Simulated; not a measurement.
Theory: DFT PBE, scalar-relativistic, plane waves, PAW. Settings: cutoff 420 eV, Γ-centred meshes spaced at most about 0.3 Å⁻¹, and about 0.25 Å⁻¹ or finer for metals (2π included), Gaussian smearing. Cells run with spin keep no moment; the others have no spin polarisation.

Each guess is relaxed in cell and atoms at zero pressure, on a coarse mesh first where it starts far from rest and then on a converged one. The steps can't lower the symmetry of the start, but it can rise. Energies are static (0 K, no zero-point motion).

Two unrelaxed guesses for B₂Ru₃:

Guess 1.

```xyz
5
Lattice="3.0216 0.0000 0.0000 0.0000 3.0216 0.0000 0.0000 0.0000 6.5512" Properties=species:S:1:pos:R:3 pbc="T T T"
B     0.0000    1.5108    5.3834
B     1.5108    0.0000    5.3834
Ru    0.0000    1.5108    2.3754
Ru    1.5108    0.0000    2.3754
Ru    0.0000    0.0000    3.5173
```

Guess 2.

```xyz
5
Lattice="3.6170 0.0000 0.0000 -1.8085 3.1324 0.0000 0.0000 0.0000 4.3871" Properties=species:S:1:pos:R:3 pbc="T T T"
B     1.8085    1.0441    3.7622
B     0.0000    2.0883    0.6249
Ru    1.8085    1.0441    1.5795
Ru    0.0000    2.0883    2.8076
Ru    0.0000    0.0000    0.0000
```

Question: Do they relax into the same structure? If not, which is lower?

Answer: No. Guess 2 ends lower, by 0.60 eV/atom. Guess 1: P4mm at 12.0 Å³/atom → P4/mmm at 13.3 Å³/atom; Guess 2: P-3m1 at 9.9 Å³/atom → P-3m1 at 11.1 Å³/atom. Counting B atoms around Ru (those within 1.25 times the shortest such distance or 1.15 times the sum of covalent radii, 1.27 where that leaves under three; a slash parts the counts of unlike sites), the end of guess 1 has Ru 2/4 and the end of guess 2 has Ru 3/6. End of guess 1. Conventional cell: a = 4.027 Å, c = 4.109 Å. B is surrounded by 4 Ru at 2.01–2.05 Å; Ru on a site of symmetry mmm has 2 B at 2.05 Å; Ru on a site of symmetry 4/mmm is surrounded by 4 B at 2.01 Å. End of guess 2. Conventional cell: a = 2.914 Å, c = 7.541 Å. B is surrounded by 6 Ru at 2.12–2.20 Å; around Ru on a site of symmetry 3m lie 3 B at 2.12 Å; Ru on a site of symmetry -3m has 6 B at 2.20 Å.

Cells without such a test can be saddle points. Shaken at random and relaxed again, the end of guess 2 came back. Neither end is the lowest form computed: that has space group P6_3/mmc (No. 194) and lies 230 meV/atom below the better end. Some candidate types were left out of the draw beforehand, so a known form may be missing.
